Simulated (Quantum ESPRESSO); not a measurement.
## LaTiO3 in Quantum ESPRESSO: the effect of Hubbard term

Crystal: LaTiO3.

```
CELL_PARAMETERS angstrom
7.84001 0.00000 0.00000
0.00000 3.92000 0.00000
0.00000 0.00000 3.92000
ATOMIC_POSITIONS crystal
La 0.00000 0.00000 0.00000
Ti 0.25000 0.50000 0.50000
O 0.00000 0.50000 0.50000
O 0.25000 0.50000 0.00000
O 0.25000 0.00000 0.50000
La 0.50000 0.00000 0.00000
Ti 0.75000 0.50000 0.50000
O 0.50000 0.50000 0.50000
O 0.75000 0.50000 0.00000
O 0.75000 0.00000 0.50000
```

Measurements of this composition are mostly on another form, of space group No. 62.

Alike in all runs:

| Item | Value |
| --- | --- |
| Program | Quantum ESPRESSO 7.5 |
| Task | single point |
| Functional | PBEsol |
| Potentials or basis | PseudoDojo 0.4 SR PBEsol stringent |
| Cutoff | 1497 eV |
| Density cutoff | 5987 eV |
| k mesh | 1 × 2 × 2 |
| Occupations | gaussian, width 0.05 eV |
| Spin | collinear spin, antiferromagnetic start |
| Starting moments | [0.0, 1.0, 0.0, 0.0, 0.0, -0.0, -1.0, -0.0, -0.0, -0.0] μB |
| Hubbard projectors | ortho-atomic |
| Double | 0 |
| Start of the occupations | atomic |
| Moments locked | none |
| Magnetic state asked for | afm_doubled |
| Formal shell electrons | 2 d1, 7 d1 |

One run gave: pressure -1.8 GPa. Which Hubbard term did it use?
A. none
B. Ti d U = 2 eV
C. Ti d U = 5 eV
D. Ti d U = 1 eV

A.

```tsv
Hubbard term	pressure (GPa)
none	-1.8
Ti d U = 1 eV	-1.2
Ti d U = 2 eV	-0.7
Ti d U = 5 eV	1.6
```

Caveats: all runs use coarse meshes.

Wall time of the runs with 10 atoms in the input: PBEsol+U single point (3 runs), 2.1 to 3.3 min each; PBEsol single point, 2.3 min. They ran on 2 MPI ranks of Arm Neoverse V1. Launch command: `OMP_NUM_THREADS=1 mpirun -n 2 pw.x -in pw.in > pw.out`. Each time covers all that its run computed. The hosts were shared with other jobs, which can slow a run.
